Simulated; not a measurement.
ZnSnO3 (cubic perovskite), 5 atoms and 44 valence electrons in a cell of about 63 Å³, was run 4 times in a PAW code, each time on 2 threads of AMD EPYC 7R13 Processor (Zen 3), on a shared host. The times are single readings and vary with the host's load.

```
                 run  k mesh  irreducible k  cutoff (eV)  plane waves  bands  SCF iterations  wall time  peak host memory (GiB)
     relaxation, PBE   6×6×6             20          420         1309     27              34      6.9 s                    0.51
  relaxation, r2SCAN   6×6×6             20          500         1575     27              26          ?                       ?
          bands, PBE   6×6×6             20          420         1237     27               7          ?                       ?
single point, r2SCAN   6×6×6             20          500         1575     27               8      4.6 s                    0.61
```

Question: What time and memory did the runs marked ? need?

Answer:
```json
{"run": "bands, PBE", "wall time": "3 s", "peak host memory (GiB)": "0.48"}
{"run": "relaxation, r2SCAN", "wall time": "16 s", "peak host memory (GiB)": "0.66"}
```
